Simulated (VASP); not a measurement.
Write the native input for VASP 6.6.1 that does the following.

* Task: relaxation of cell and atoms
* Functional: PBE
* Dispersion: D3
* Potentials or basis: VASP PAW PBE potentials, release 64 (Ca_sv, Be, B, C)
* Cutoff: 600 eV
* k mesh: 7 × 7 × 4
* Occupations: fermi-dirac, width 0.05 eV
* Spin: no spin polarisation
* Further INCAR settings: ALGO = Normal; EDIFF = 1e-06; IBRION = 2; EDIFFG = -0.01; NSW = 40; ISIF = 3

The structure of CaBeBC lies in POSCAR:

```
CaBeBC
1.0
    3.3087300000      0.0000000000      0.0000000000
   -1.6543600000      2.8654400000      0.0000000000
    0.0000000000      0.0000000000      5.1304400000
Ca Be B C
1 1 1 1
Direct
    0.3333300000      0.6666700000      0.5285500000
    0.0000000000      0.0000000000      0.9787300000
    0.6666700000      0.3333300000      0.1480200000
    0.6666700000      0.3333300000      0.8683300000
```

The cell was built by a generator and needn't be a form met in nature.

These files were run (other wordings do the same):

INCAR

```
  PREC = Accurate
  ENCUT = 600
  EDIFF = 1E-6
  ISMEAR = -1
  SIGMA = 0.05
  LREAL = False
  LASPH = True
  NELM = 60
  ALGO = Normal
  ISIF = 3
  LWAVE = False
  LCHARG = False
  GGA = PE
  IVDW = 11
  IBRION = 2
  NSW = 40
  EDIFFG = -0.01
```

KPOINTS

```
regular mesh
0
Gamma
  7 7 4
```

Potentials or basis: VASP PAW PBE potentials, release 64 (Ca_sv, Be, B, C).

Launch:

```sh
$ cat potpaw_PBE.64/Ca_sv/POTCAR potpaw_PBE.64/Be/POTCAR potpaw_PBE.64/B/POTCAR potpaw_PBE.64/C/POTCAR > POTCAR
$ mpirun -np 1 vasp_std > vasp.out
```

Results of the run:

The relaxed volume is 11.88 Å³/atom and the relaxed cell is a = 3.279 Å, b = 3.279 Å, c = 5.104 Å, α = 90.00°, β = 90.00°, γ = 120.00°. The space group after relaxing (to 0.05 Å) is P3m1 (No. 156) and the energy gained by relaxing is 1.9 meV/atom. The ionic steps are 10, the pressure after relaxing is 0.0 GPa and the band gap on the k mesh is none (metal or under the smearing width). The dispersion energy per atom is -0.166 eV.

Caveat: pairwise dispersion overbinds metals, which lowers pressure and volume.

Run time: 2.5 min on 1 thread of Intel(R) Xeon(R) Platinum 8488C (Sapphire Rapids) (shared host), peak memory 0.24 GiB.
